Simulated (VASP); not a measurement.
# Settings for PbTe: self-consistent run

PbTe, P1 (no. 1), 2 atoms in the cell. PBE; PAW potentials Pb_d, Te (PBE set). VASP 6.6.1. The atoms are moved at random off their ideal places.

Wanted: energy within 1 meV/atom; forces within 0.005 eV/Å; pressure within 0.1 GPa.

POSCAR:
```
TePb
1.0
    4.0022870000      0.0000000000      0.0000000000
    0.0000000000      4.0022870000      0.0000000000
    0.0000000000      0.0000000000      4.0022870000
Pb Te
1 1
Direct
    0.0019250000      0.0014740000      0.0027540000
    0.5015840000      0.5032400000      0.5018580000
```

## FFT grids and symmetry tolerance typed by hand

| FFT grids and symmetry tolerance typed by hand | Energy less reference (meV/atom) | Forces, largest deviation (eV/Å) | Pressure (GPa) | SCF iterations | Time (s) |
|---|---|---|---|---|---|
| default | 0.0 | 0.0000 | -0.48 | 13 | 52 |
| NGX, NGY, NGZ = 34, 34, 34 | 0.0 | 0.0000 | -0.48 | 13 | 86 |
| NGX, NGY, NGZ = 22, 22, 22 | 0.0 | 0.0004 | -0.48 | 13 | 38 |
| NGX, NGY, NGZ = 18, 18, 18 | -0.2 | 0.0004 | -0.47 | 13 | 31 |
| NGX, NGY, NGZ = 16, 16, 16 | -0.8 | 0.0006 | -0.46 | 13 | 17 |
| NGXF, NGYF, NGZF = 40, 40, 40 | 0.0 | 0.0002 | -0.47 | 13 | 55 |
| NGXF, NGYF, NGZF = 80, 80, 80 | 0.0 | 0.0000 | -0.48 | 13 | 58 |
| SYMPREC = 0.001 | crashed | crashed | crashed | 5 | 10 |
| SYMPREC = 1e-08 | 0.0 | 0.0000 | -0.48 | 13 | 43 |
| EWALD_CUTOFF = 2.0 | -2067.9 | 0.0098 | 4.90 | 13 | 57 |
| EWALD_CUTOFF = 8.0 | 0.0 | 0.0000 | -0.48 | 13 | 60 |

Chosen: NGX, NGY, NGZ = 18, 18, 18, the fastest of those that stay within half of the tolerance.

VASP's message at the runs that stop: VERY BAD NEWS! internal error in subroutineRHOSYG:stars are not distinct, try to increase SYMPREC to e.g. 1E-4 1.

## The input

INCAR:
```
PREC = Accurate
ENCUT = 400
EDIFF = 1E-7
ISMEAR = 0
SIGMA = 0.02
LREAL = False
LASPH = True
ALGO = Normal
NELM = 100
ISIF = 2
LWAVE = False
LCHARG = False
NGX = 18
NGY = 18
NGZ = 18
```

KPOINTS:
```
k-points
0
Gamma
  6 6 6
```

Commands:
```
cat potpaw_PBE.64/Pb_d/POTCAR potpaw_PBE.64/Te/POTCAR > POTCAR
mpirun -np 1 vasp_std > vasp.out
```

Limits: this is another structure than the stable one of the compound.

The chosen input took VASP 6.6.1 31 s on 1 core (Intel Xeon Platinum 8488C (Sapphire Rapids)), a shared host.

## An input that fails: an FFT grid typed too coarse

It runs to its end, but against the unchanged starting input it is off by 0.8 meV/atom in the energy, 0.0755 eV/Å in the forces, 2.51 GPa in the pressure.

Changes against the starting input:
```
+ NGX = 10
+ NGY = 10
+ NGZ = 10
```
